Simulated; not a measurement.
The elements of this relaxed trial crystal are hidden behind letters.

```
lattice vectors (Å)
   3.7898    0.0000    0.0000
  -1.8949    3.2820    0.0000
   0.0000    0.0000    6.5637
fractional positions
X 0.0000 0.0000 0.1904
X 0.0000 0.0000 0.8096
X 0.6667 0.3333 0.5000
X 0.0000 0.0000 0.5000
Z 0.3333 0.6667 0.5000
Q 0.3333 0.6667 0.0000
```

Computed with an electronic-structure code, DFT PBE, scalar-relativistic, plane waves, PAW. Cutoff 420 eV, Γ-centred 12×12×6 mesh (6-atom cell), Gaussian smearing of 0.10 eV, no spin polarisation.

| Quantity | Value |
| --- | --- |
| Space group | P-6m2 (No. 187) |
| Conventional cell | a = 3.790 Å, c = 6.564 Å |
| Volume per atom | 13.61 Å³ |
| Density | 3.67 g/cm³ |
| Energy over the elements | +0.27 eV/atom |
| Gap on the 12×12×6 mesh of the 6-atom cell | 0 eV (a metal) |

Energies are uncorrected and count from the elements' standard states at the same level.

Question: X is an s-block element of period 2, Z is a d-block element of period 4 and Q is a p-block element of period 4. Which elements are they?

Answer: X = Be, Z = Zn, Q = Se, so the formula is Be4ZnSe. Density times volume gives a mean mass of 3.67 × 13.61/1.6605 = 30.1 u per atom, and this set has 30.1 u. Among the elements that the hints allow, noble gases aside, only these give it. Around Be on a site of symmetry 3m lie 1 Be at 2.03 Å, 1 Be at 2.50 Å and 3 Se at 2.52 Å; around Zn lie 6 Be at 2.19 Å; around Se lie 6 Be at 2.52 Å; 2 more sites not described.

Symmetry constrained the relaxation, so the result can be a saddle point. Another cell of the same search, in Cm, lies 227 meV/atom lower, so this cell isn't the stable form at this level.

Timing: 3 of the runs behind this (PBE cell relaxation; inputs of 6 atoms) needed 45 s to 5.3 min of wall time each, on one thread of Intel Xeon at 2.5 GHz (Skylake/Cascade Lake). Launch command: `dft run input.yaml --threads 1 --pin off --max-ram 2560MiB --backend cpu --events-out ev --progress --plain --runs-dir out`. The hosts were shared, so the times are rough. The program was a development build.
